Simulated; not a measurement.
Method: DFT PBE, scalar-relativistic, plane waves, PAW. Settings: cutoff 420 eV, Γ-centred meshes spaced at most about 0.3 Å⁻¹, and about 0.25 Å⁻¹ or finer for metals (2π included), Gaussian smearing. No spin polarisation.

All energies are static (0 K, no zero-point motion).

Two forms of Sn2Te3Pt were relaxed alike.

A.

```cif
data_structure
_symmetry_space_group_name_H-M 'R-3m:H'
_symmetry_Int_Tables_number 166
_cell_length_a 7.6840
_cell_length_b 7.6840
_cell_length_c 10.4816
_cell_angle_alpha 90.000
_cell_angle_beta 90.000
_cell_angle_gamma 120.000
_cell_volume 535.97
loop_
_atom_site_label
_atom_site_type_symbol
_atom_site_symmetry_multiplicity
_atom_site_Wyckoff_symbol
_atom_site_fract_x
_atom_site_fract_y
_atom_site_fract_z
_atom_site_occupancy
Sn1 Sn 6 c 0.33333 0.66667 0.31260 1
Te1 Te 9 d 0.83333 0.16667 0.16667 1
Pt1 Pt 3 a 0.00000 0.00000 0.00000 1
```

B.

```cif
data_structure
_symmetry_space_group_name_H-M 'P4/mmm'
_symmetry_Int_Tables_number 123
_cell_length_a 5.8363
_cell_length_b 5.8363
_cell_length_c 5.6672
_cell_angle_alpha 90.000
_cell_angle_beta 90.000
_cell_angle_gamma 90.000
_cell_volume 193.04
loop_
_atom_site_label
_atom_site_type_symbol
_atom_site_symmetry_multiplicity
_atom_site_Wyckoff_symbol
_atom_site_fract_x
_atom_site_fract_y
_atom_site_fract_z
_atom_site_occupancy
Sn1 Sn 2 e 0.00000 0.50000 0.50000 1
Te1 Te 1 b 0.00000 0.00000 0.50000 1
Te2 Te 1 c 0.50000 0.50000 0.00000 1
Te3 Te 1 a 0.00000 0.00000 0.00000 1
Pt1 Pt 1 d 0.50000 0.50000 0.50000 1
```

Question: Which form is favoured at zero pressure, and by what margin per atom?

Answer: A is lower, by 197 meV/atom. A has space group R-3m (No. 166), 29.8 Å³/atom and no gap on its mesh; B has space group P4/mmm (No. 123), 32.2 Å³/atom and no gap. Counting Te atoms around Pt and Sn (those within 1.25 times the shortest such distance or 1.15 times the sum of covalent radii), A has Sn 3, Pt 6 and B has Sn 2, Pt 2. B holds Te–Te chains (shortest 2.83 Å); in A the shortest Te–Te distance is 3.84 Å. The denser one is the lower, and pressure would at first widen the difference. Both come from invented guesses.

These runs have no spin–orbit coupling, which can matter for Pt and Te. Cells relaxed within their symmetry can be saddle points.
